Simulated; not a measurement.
# Band table of Te2Pd (Merenskyite)

```
Te Pd
1.0
     4.09824    0.00000    0.00000
    -2.04912    3.54918    0.00000
     0.00000    0.00000    5.22993
Te Pd
2 1
Direct
  0.33333 0.66667 0.26220
  0.66667 0.33333 0.73780
  0.00000 0.00000 0.00000
```

The cell comes from a relaxation on PAW files under the same functional, begun from a database entry that needn't be the ground state.

Computed with an electronic-structure code; functional PBE, with spin–orbit coupling. Settings: a Γ-centred 10×10×7 k mesh, Fermi–Dirac smearing of 0.05 eV, no spin polarisation. Methods: LAPW: all electrons, basis error target 0.5 meV/atom.

This run: spin-orbit coupling on.

Path points, in fractions of the reciprocal vectors: Γ (0.000, 0.000, 0.000), M (0.500, 0.000, 0.000), K (0.333, 0.333, 0.000), A (0.000, 0.000, 0.500), L (0.500, 0.000, 0.500), H (0.333, 0.333, 0.500). Levels in eV from the Fermi level; bands 55 to 90, counted from the lowest band of the run. The gap is zero, the pressure 0.22 GPa.

```
# k(1/Å) point b55 b56 b57 b58 b59 b60 b61 b62 b63 b64 b65 b66 b67 b68 b69 b70 b71 b72 b73 b74 b75 b76 b77 b78 b79 b80 b81 b82 b83 b84 b85 b86 b87 b88 b89 b90
0.000 Γ -13.16 -13.16 -10.13 -10.13 -5.83 -5.83 -4.83 -4.83 -4.81 -4.81 -3.26 -3.26 -3.17 -3.17 -2.19 -2.19 -0.56 -0.56 0.27 0.27 0.53 0.53 0.86 0.86 1.87 1.87 3.18 3.18 4.96 4.96 6.35 6.35 6.53 6.53 9.49 9.49
0.221 - -13.02 -13.02 -10.19 -10.19 -5.66 -5.66 -4.75 -4.75 -4.72 -4.72 -3.35 -3.35 -3.25 -3.25 -2.30 -2.30 -1.29 -1.29 -0.71 -0.71 0.27 0.27 1.17 1.17 1.99 1.99 4.01 4.01 5.54 5.54 6.26 6.26 6.75 6.75 8.16 8.16
0.443 - -12.61 -12.61 -10.39 -10.39 -5.18 -5.18 -4.58 -4.58 -4.48 -4.48 -3.85 -3.85 -3.36 -3.36 -2.74 -2.74 -2.05 -2.05 -1.60 -1.60 -0.74 -0.74 1.35 1.35 1.87 1.87 4.31 4.31 6.20 6.20 6.88 6.88 7.02 7.02 7.13 7.13
0.664 - -12.03 -12.03 -10.72 -10.72 -5.13 -5.13 -4.47 -4.47 -4.36 -4.36 -3.75 -3.75 -3.33 -3.33 -2.95 -2.95 -2.39 -2.39 -2.31 -2.31 -1.73 -1.73 0.53 0.53 2.11 2.11 4.06 4.06 6.13 6.13 6.29 6.29 6.46 6.46 8.64 8.64
0.885 M -11.60 -11.60 -11.03 -11.03 -5.52 -5.52 -4.30 -4.30 -4.04 -4.04 -3.47 -3.47 -3.10 -3.10 -2.87 -2.87 -2.83 -2.83 -2.63 -2.63 -2.25 -2.25 0.07 0.07 2.20 2.20 3.99 3.99 5.85 5.85 6.14 6.14 6.26 6.26 10.65 10.65
1.013 - -11.57 -11.57 -11.03 -11.03 -5.50 -5.50 -4.39 -4.39 -4.02 -4.02 -3.62 -3.62 -3.29 -3.29 -2.94 -2.94 -2.79 -2.79 -2.52 -2.52 -1.83 -1.83 0.00 0.00 1.81 1.81 4.13 4.13 5.27 5.27 6.33 6.33 7.38 7.38 9.94 9.94
1.141 - -11.49 -11.49 -11.04 -11.04 -5.44 -5.44 -4.55 -4.55 -4.16 -4.16 -3.93 -3.93 -3.49 -3.49 -2.99 -2.99 -2.48 -2.48 -2.15 -2.15 -1.37 -1.37 -0.21 -0.21 1.00 1.00 4.14 4.14 5.17 5.17 7.31 7.31 8.58 8.58 9.00 9.00
1.268 - -11.37 -11.37 -11.08 -11.08 -5.40 -5.40 -4.70 -4.70 -4.55 -4.55 -3.85 -3.85 -3.58 -3.58 -3.05 -3.05 -2.05 -2.05 -1.70 -1.70 -1.22 -1.22 -0.43 -0.43 0.16 0.16 3.84 3.84 6.03 6.03 7.87 7.87 8.06 8.06 9.54 9.54
1.396 K -11.21 -11.21 -11.20 -11.20 -5.41 -5.41 -4.78 -4.78 -4.65 -4.65 -3.82 -3.82 -3.59 -3.59 -3.08 -3.08 -1.61 -1.61 -1.60 -1.60 -1.32 -1.32 -0.43 -0.43 -0.33 -0.33 3.74 3.74 6.80 6.80 7.54 7.54 7.70 7.70 9.91 9.91
1.652 - -11.75 -11.75 -10.83 -10.83 -5.05 -5.05 -4.67 -4.67 -4.51 -4.51 -3.93 -3.93 -3.73 -3.73 -2.93 -2.93 -2.42 -2.42 -2.12 -2.12 -0.61 -0.61 0.00 0.00 0.49 0.49 4.07 4.07 6.05 6.05 6.45 6.45 8.70 8.70 9.14 9.14
1.907 - -12.44 -12.44 -10.47 -10.47 -5.02 -5.02 -4.51 -4.51 -4.35 -4.35 -3.99 -3.99 -3.62 -3.62 -2.83 -2.83 -2.30 -2.30 -2.09 -2.09 0.14 0.14 0.57 0.57 1.53 1.53 4.74 4.74 5.54 5.54 6.20 6.20 7.84 7.84 8.25 8.25
2.163 - -12.97 -12.97 -10.22 -10.22 -5.60 -5.60 -4.73 -4.73 -4.68 -4.68 -3.37 -3.37 -3.29 -3.29 -2.35 -2.35 -1.40 -1.40 -1.06 -1.06 0.52 0.52 0.95 0.95 1.99 1.99 4.26 4.26 5.46 5.46 6.40 6.40 6.92 6.92 7.75 7.75
2.418 Γ -13.16 -13.16 -10.13 -10.13 -5.83 -5.83 -4.83 -4.83 -4.81 -4.81 -3.26 -3.26 -3.17 -3.17 -2.19 -2.19 -0.56 -0.56 0.27 0.27 0.53 0.53 0.86 0.86 1.87 1.87 3.18 3.18 4.96 4.96 6.35 6.35 6.53 6.53 9.49 9.49
2.568 - -13.09 -13.09 -10.35 -10.35 -5.56 -5.56 -4.81 -4.81 -4.80 -4.80 -3.26 -3.26 -3.18 -3.18 -2.18 -2.18 -0.71 -0.71 0.07 0.07 0.68 0.68 1.11 1.11 1.51 1.51 3.31 3.31 5.24 5.24 6.21 6.21 6.38 6.38 9.02 9.02
2.719 - -12.88 -12.88 -10.87 -10.87 -4.94 -4.94 -4.77 -4.77 -4.73 -4.73 -3.26 -3.26 -3.19 -3.19 -2.16 -2.16 -0.96 -0.96 -0.22 -0.22 0.52 0.52 1.18 1.18 1.52 1.52 3.71 3.71 5.73 5.73 5.90 5.90 6.06 6.06 8.24 8.24
2.869 - -12.53 -12.53 -11.47 -11.47 -4.76 -4.76 -4.73 -4.73 -4.18 -4.18 -3.24 -3.24 -3.20 -3.20 -2.11 -2.11 -1.12 -1.12 -0.43 -0.43 -0.33 -0.33 1.45 1.45 1.87 1.87 4.30 4.30 5.59 5.59 5.76 5.76 6.10 6.10 7.70 7.70
3.019 A -12.14 -12.14 -11.95 -11.95 -4.74 -4.74 -4.72 -4.72 -3.86 -3.86 -3.22 -3.22 -3.21 -3.21 -2.07 -2.07 -0.99 -0.99 -0.94 -0.94 -0.51 -0.51 1.58 1.58 2.02 2.02 4.68 4.68 5.47 5.47 5.63 5.63 6.16 6.16 7.51 7.51
3.240 - -12.02 -12.02 -11.87 -11.87 -4.95 -4.95 -4.68 -4.68 -3.88 -3.88 -3.41 -3.41 -3.27 -3.27 -2.19 -2.19 -1.50 -1.50 -0.75 -0.75 0.07 0.07 0.84 0.84 1.38 1.38 4.69 4.69 5.68 5.68 6.27 6.27 6.38 6.38 6.81 6.81
3.462 - -11.71 -11.71 -11.64 -11.64 -5.31 -5.31 -4.58 -4.58 -4.51 -4.51 -3.54 -3.54 -3.30 -3.30 -2.65 -2.65 -1.36 -1.36 -1.04 -1.04 -0.43 -0.43 0.53 0.53 0.87 0.87 4.33 4.33 5.45 5.45 7.37 7.37 7.77 7.77 7.96 7.96
3.683 - -11.49 -11.49 -11.24 -11.24 -5.69 -5.69 -5.21 -5.21 -4.56 -4.56 -3.44 -3.44 -3.18 -3.18 -2.82 -2.82 -2.50 -2.50 -1.49 -1.49 -0.22 -0.22 0.23 0.23 1.06 1.06 4.57 4.57 5.07 5.07 7.55 7.55 8.41 8.41 9.17 9.17
3.904 L -11.39 -11.39 -11.04 -11.04 -6.03 -6.03 -5.21 -5.21 -4.57 -4.57 -3.64 -3.64 -3.07 -3.07 -2.96 -2.96 -2.62 -2.62 -1.84 -1.84 -0.27 -0.27 0.18 0.18 1.26 1.26 4.82 4.82 5.03 5.03 6.89 6.89 8.32 8.32 9.65 9.65
4.032 - -11.37 -11.37 -11.04 -11.04 -5.97 -5.97 -5.23 -5.23 -4.50 -4.50 -3.64 -3.64 -3.09 -3.09 -2.96 -2.96 -2.74 -2.74 -2.01 -2.01 -1.00 -1.00 0.87 0.87 1.53 1.53 5.02 5.02 5.18 5.18 6.96 6.96 8.21 8.21 9.62 9.62
4.160 - -11.30 -11.30 -11.05 -11.05 -5.78 -5.78 -5.26 -5.26 -4.30 -4.30 -3.69 -3.69 -3.31 -3.31 -3.02 -3.02 -2.92 -2.92 -2.21 -2.21 -1.81 -1.81 1.57 1.57 2.01 2.01 5.58 5.58 5.70 5.70 7.16 7.16 7.91 7.91 9.43 9.43
4.287 - -11.20 -11.20 -11.08 -11.08 -5.53 -5.53 -5.28 -5.28 -4.17 -4.17 -3.87 -3.87 -3.52 -3.52 -3.18 -3.18 -2.97 -2.97 -2.36 -2.36 -2.28 -2.28 2.02 2.02 2.35 2.35 6.34 6.34 6.51 6.51 7.39 7.39 7.53 7.53 8.74 8.74
4.415 H -11.13 -11.13 -11.12 -11.12 -5.40 -5.40 -5.25 -5.25 -4.37 -4.37 -3.62 -3.62 -3.62 -3.62 -3.44 -3.44 -2.99 -2.99 -2.44 -2.44 -2.34 -2.34 2.17 2.17 2.46 2.46 6.95 6.95 7.05 7.05 7.10 7.10 7.38 7.38 8.63 8.63
4.671 - -11.31 -11.31 -11.17 -11.17 -5.48 -5.48 -5.38 -5.38 -4.07 -4.07 -3.89 -3.89 -3.36 -3.36 -2.96 -2.96 -2.59 -2.59 -2.37 -2.37 -2.01 -2.01 1.68 1.68 2.09 2.09 5.98 5.98 6.12 6.12 7.60 7.60 7.78 7.78 8.10 8.10
4.926 - -11.59 -11.59 -11.56 -11.56 -5.37 -5.37 -4.93 -4.93 -4.14 -4.14 -3.78 -3.78 -3.30 -3.30 -2.71 -2.71 -1.67 -1.67 -1.27 -1.27 -1.01 -1.01 0.40 0.40 1.59 1.59 5.26 5.26 5.38 5.38 6.84 6.84 7.30 7.30 8.49 8.49
5.182 - -11.98 -11.98 -11.84 -11.84 -5.01 -5.01 -4.67 -4.67 -3.89 -3.89 -3.46 -3.46 -3.29 -3.29 -2.28 -2.28 -1.52 -1.52 -0.65 -0.65 0.06 0.06 0.60 0.60 1.32 1.32 5.04 5.04 5.17 5.17 6.44 6.44 6.68 6.68 6.81 6.81
5.437 A -12.14 -12.14 -11.95 -11.95 -4.74 -4.74 -4.72 -4.72 -3.86 -3.86 -3.22 -3.22 -3.21 -3.21 -2.07 -2.07 -0.99 -0.99 -0.94 -0.94 -0.51 -0.51 1.58 1.58 2.02 2.02 4.68 4.68 5.47 5.47 5.63 5.63 6.16 6.16 7.51 7.51
```

The run behind this (3 atoms in its input) took 9.9 min (wall time) on one thread of Intel Xeon Platinum 8488C (Sapphire Rapids), with a peak memory of 1.5 GiB. Command: `dft run input.yaml --threads 1 --pin off --max-ram 3072MiB --backend cpu --events-out ev --progress --plain --runs-dir out`. The host was shared, so the time is rough. The program was a development build.
